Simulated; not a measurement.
A generator proposed this cell of ScZnC₆N₆.

```xyz
14
Lattice="0.0000 5.2070 5.2070 5.2070 0.0000 5.2070 5.2070 5.2070 0.0000" Properties=species:S:1:pos:R:3 pbc="T T T"
Sc    5.2070    5.2070    5.2070
Zn    0.0000    0.0000    0.0000
C     1.9170    5.2070    5.2070
C     5.2070    1.9170    5.2070
C     5.2070    5.2070    1.9170
C     8.4970    5.2070    5.2070
C     5.2070    8.4970    5.2070
C     5.2070    5.2070    8.4970
N     3.0870    5.2070    5.2070
N     5.2070    3.0870    5.2070
N     5.2070    5.2070    3.0870
N     7.3270    5.2070    5.2070
N     5.2070    7.3270    5.2070
N     5.2070    5.2070    7.3270
```

Method: DFT PBE, scalar-relativistic, plane waves, PAW. Settings: cutoff 420 eV, Γ-centred mesh 4×4×4 on the computed 14-atom cell, Gaussian smearing of 0.10 eV; no spin polarisation.

The zero of energy is the elements' standard structures at the same level (N₂ as a molecule); no fitted shifts are applied.

Question: Estimate its pressure, forces and energy as it stands.

Answer: The pressure is 8.6 GPa (it wants to expand), the largest force is 3.19 eV/Å, and the energy is +0.43 eV/atom against the elements. The shortest distance is 1.17 Å.

Question: Is it a good guess?

Answer: A fair one: relaxing gains about 0.14 eV/atom (the start's value is from the coarse mesh, so the gain is rough) in 11 ionic steps and ends at +0.30 eV/atom on the finer mesh. The symmetry stays Fm-3m (No. 225). The volume per atom grows by 18.3 %, from 20.2 to 23.9 Å³. The shortest distance stays 1.17 Å (C–N). Conventional cell: a = 11.015 Å. Sc has 6 N at 2.20 Å; around Zn lie 6 C at 2.14 Å; C has 1 N at 1.17 Å and 1 Zn at 2.14 Å; N is surrounded by 1 C at 1.17 Å and 1 Sc at 2.20 Å.

The last run used a 6×6×6 mesh for its 14-atom cell and Gaussian smearing of 0.10 eV. The cell is a metal run without spin; a magnetic state may lie lower. The reference form of C is held partly by dispersion forces, which this level lacks. The relaxation can't lower the symmetry of the start, and the grade says only how near the guess is to its own end. A structure relaxed within its symmetry needn't be a true minimum.

Wall-clock times with 14 atoms in the input, where recorded: PBE single point (3 runs), 12 to 44 s each; PBE cell relaxation (2 runs), 77 s to 1.8 min each. They ran on one thread of Arm Neoverse V1. Launch command: `dft run input.yaml --threads 1 --pin off --max-ram 2560MiB --backend cpu --events-out ev --progress --plain --runs-dir out`. This isn't a like-for-like benchmark. The hosts were shared with other jobs. The program was a development build.
